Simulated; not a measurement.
Level of theory: DFT PBE, scalar-relativistic, plane waves, PAW. The screen uses 420 eV, coarse Γ-centred meshes (up to 0.6 Å⁻¹ on the start cell), Gaussian smearing of 0.2 eV, tolerances of 0.08 eV/Å and 0.8 GPa and 16 steps at most, with the symmetry of each start kept. No spin polarisation. Energies are free energies per atom, good to about 0.1 eV/atom between metallic cells, end volumes are rough, and groups of ends are read at 0.1 Å.

Two trial cells of MgRe, not yet relaxed:

A.

```
CELL_PARAMETERS angstrom
3.14222 0.00000 0.00000
-1.57111 2.72124 0.00000
0.00000 0.00000 5.03928
ATOMIC_POSITIONS crystal
Mg 0.33333 0.66667 0.00000
Re 0.66667 0.33333 0.50000
```

B.

```
CELL_PARAMETERS angstrom
3.59342 0.00000 0.00000
-1.79671 3.11199 0.00000
0.00000 0.00000 3.73060
ATOMIC_POSITIONS crystal
Mg 0.33333 0.66667 0.37046
Re 0.66667 0.33333 0.55119
```

Question: Does the order of the two change on relaxation?

Answer: As given, A is lower by 3.25 eV/atom. Relaxed, both fall into the same structure. A goes from P-6m2 at 21.5 Å³/atom to P-6m2 at 16.1 Å³/atom and gains 0.61 eV/atom. B goes from P3m1 at 20.9 Å³/atom to P-6m2 at 16.1 Å³/atom and gains 3.86 eV/atom. The closest pair in A goes from Mg–Re at 3.10 Å to Mg–Mg and Re–Re at 2.80 Å. The closest pair in B goes from Mg–Re at 2.18 Å to Mg–Mg and Re–Re at 2.81 Å. At the end, in A: Mg is surrounded by 6 Mg at 2.80 Å and 6 Re at 2.87 Å; Re has 6 Re at 2.80 Å and 6 Mg at 2.87 Å. The lowest end among all the guesses of this search lies 0.20 eV/atom under the better of the two.

Spin–orbit coupling, which can matter for Re, is left out.

Cost: of two of the runs behind this (PBE cell relaxation; inputs of 2 atoms), the shorter took 38 s of wall time and the longer 2.1 min, on one thread of Intel Xeon at 2.5 GHz (Skylake/Cascade Lake). Launch command: `dft run input.yaml --threads 1 --pin off --max-ram 2560MiB --backend cpu --events-out ev --progress --plain --runs-dir out`. The hosts were shared, so the times are rough. The program was a development build.
